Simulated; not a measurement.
Put Si₇Ge in P6_3mc (No. 186): Si on 2b, 6c and 6c; Ge on 2b. The guess for Si₇Ge was proposed by analogy with related compounds.

Theory: DFT PBE, scalar-relativistic, plane waves, PAW. Cutoff 420 eV, Γ-centred mesh, Gaussian smearing, no spin polarisation.

Formation energies are uncorrected and refer to the elements' standard structures at the same level.

Question: Predict the relaxed structure.

Answer:

Space group P6_3mc (No. 186). a = 7.746 Å, b = 7.746 Å, c = 6.401 Å, α = 90.00°, β = 90.00°, γ = 120.00°
| atom | site | symmetry | x | y | z |
| --- | --- | --- | --- | --- | --- |
| Si | 2b | 3m. | 0.3333 | 0.6667 | 0.8809 |
| Si | 6c | .m. | 0.6679 | 0.8339 | 0.0003 |
| Si | 6c | .m. | 0.8356 | 0.6712 | 0.8725 |
| Ge | 2b | 3m. | 0.6667 | 0.3333 | 0.0009 |

Around Si on a site of symmetry 3m lie 3 Si at 2.37 Å and 1 Ge at 2.43 Å; Si on a site of symmetry m is surrounded by 4 Si at 2.36–2.38 Å; Si on a second site of symmetry m has 3 Si at 2.36–2.38 Å and 1 Ge at 2.41 Å; Ge has 4 Si at 2.41–2.43 Å. Another local minimum with the same sites may exist.

Question: And its energy and gap?

Answer: The energy over the elements is +0.017 eV/atom and the gap on the 6×6×6 mesh of the 16-atom cell is 0.27 eV. The formation energy is too near zero to say whether this cell lies below the elements.

The last run used Gaussian smearing of 0.01 eV. Kohn–Sham gaps at this level usually fall short of measured ones. Small gaps are read on the mesh alone, and bands can cross between its points. Symmetry constrained the relaxation, so the result can be a saddle point.

Of two of the runs behind this (PBE cell relaxation; inputs of 16 atoms), the shorter took 1.7 min of wall time and the longer 8.4 min, on one thread of Intel Xeon at 2.5 GHz (Skylake/Cascade Lake). Launch command: `dft run input.yaml --threads 1 --pin off --max-ram 2560MiB --backend cpu --events-out ev --progress --plain --runs-dir out`. The hosts were shared, so the times are rough. The program was a development build.
